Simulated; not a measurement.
Structures of RePb$_{3}$: which is lowest?

Plane-wave DFT with scalar-relativistic PAW potentials, cutoff 420 eV, Γ-centred meshes chosen by cell and gap, Gaussian smearing with energies taken to zero width. Every cell was relaxed (cell and atoms) in a run of its own, within the symmetry of its start. Functional: PBE.

Relaxed structures (starts from databases or built by putting these elements on another compound's sites):
A. P6/mmm, 4 atoms in the computed cell, a = 5.249 Å, c = 5.356 Å; sites (symmetry × multiplicity) Re 6/mmm × 1, Pb -6m2 × 2 + 6/mmm × 1; start: built
B. Pm-3m, 4 atoms in the computed cell, a = 4.652 Å; sites (symmetry × multiplicity) Re m-3m × 1, Pb 4/mm.m × 3; start: built

Task: Rank them by energy. Could pressure change the order?

Result:
| structure | group | E − E(lowest) (meV/atom) | V (Å³/atom) | gap on mesh (eV) |
| --- | --- | --- | --- | --- |
| A | P6/mmm | 0.0 | 31.95 | 0.00 |
| B | Pm-3m | 331 | 25.16 | 0.00 |

A is lowest, 331 meV/atom under B. B is denser by 6.79 Å³/atom, so pressure favours it: ΔE/ΔV, with ΔE in eV and 1 eV/Å³ = 160.2 GPa, gives about 8 GPa for equal enthalpy if both cells were rigid, a rough figure since the two compress differently. Other structures may lie lower than all of these, and vibrations aren't counted.

Spin-orbit coupling is left out, which matters for the bands of heavy elements. For Tl, Pb and Bi spin-orbit coupling shifts energies too.

Timing: of two timed runs behind this (PBE cell relaxation; inputs of 4 atoms), the shorter took 56 s of wall time and the longer 2.3 min, on one thread of Arm Neoverse V1 or Arm Neoverse V2. Launch command: `dft run input.yaml --threads 1 --pin off --max-ram 2560MiB --backend cpu --events-out ev --progress --plain --runs-dir out`. The hosts were shared with other jobs. The program was a development build.
